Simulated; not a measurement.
**Phonon spectrum of Mo$_{2}$WS$_{6}$**

These are results of DFT PBE, scalar-relativistic, plane waves, PAW, not measurements. Plane waves to 420 eV; Γ-centred k mesh 6×6×4; fixed occupations. No spin polarisation. Phonons by linear response, acoustic sum rule imposed.

Relaxed structure:
```xyz
9
Lattice="5.6168 0.0019 -0.0059 2.8068 4.8887 -0.0006 1.7905 -0.0330 7.2941" Properties=species:S:1:pos:R:3 pbc="T T T"
Mo    5.7443    1.8976    0.0194
Mo    2.9355    2.9930    0.0229
W     2.5316    0.0008    0.0259
S     8.3890    3.3188    5.7472
S     5.5812    1.5080    5.7493
S     5.4566    4.8568    5.7486
S     4.6803    3.2695    1.6646
S     1.8724    1.6189    1.6667
S     4.6837    0.0010    1.2088
```

The cell was found from a structure generator's guess, not taken from experiment. Spin–orbit coupling is left out, which matters for heavy elements. The q mesh is coarse, so values between its points are rough. No dispersion correction is applied, so modes and constants that involve weak contacts between layers, chains or molecules come out too soft.

Force constants from linear response on a 2×2×1 q mesh.

**Question.** Is the structure dynamically stable on the q mesh?

**Answer.** Yes, on this mesh: no mode is imaginary. Between the mesh points the interpolation dips to 28i cm⁻¹.

**Question.** Give the frequencies (cm⁻¹) at the zone-boundary points of high symmetry (interpolated where a point lies off the q mesh).

**Answer.**
```
point                   q                                                                                                frequencies
    X   0.000 0.000 0.500  28i 21i 51 96 117 141 151 163 188 230 240 246 268 268 278 301 301 313 321 322 340 341 378 397 398 401 455
    Y  0.000 -0.500 0.000  76 78 103 105 115 141 154 170 182 224 251 254 266 279 280 293 295 304 308 334 340 350 386 395 414 425 430
    Z   0.500 0.500 0.000   68 90 95 122 126 139 142 158 178 234 242 254 264 281 285 294 300 302 315 321 342 349 394 397 410 422 431
    R   0.500 0.000 0.500   71 94 99 121 128 141 147 159 178 233 242 249 265 274 285 289 296 310 318 321 341 350 394 395 410 423 432
    T   0.500 0.000 0.000   68 90 95 122 126 139 142 158 178 234 242 254 264 281 285 294 300 302 315 321 342 349 394 397 410 422 431
    U   0.500 0.500 0.500   71 94 99 121 128 141 147 159 178 233 242 249 265 274 285 289 296 310 318 321 341 350 394 395 410 423 432
    V  0.000 -0.500 0.500  78 79 102 109 127 143 153 170 182 225 247 248 259 271 276 295 296 312 316 330 339 351 388 399 413 424 428
```

Time and hardware: the PBE phonon run behind this needed 45 min (wall time) on 4 threads of Arm Neoverse V2, with a peak memory of 3.6 GiB. Command: `dft run input.yaml --threads 4 --pin off --max-ram 8192MiB --backend cpu --events-out ev --progress --plain --runs-dir out`. The host was shared with other jobs. The program was a development build.
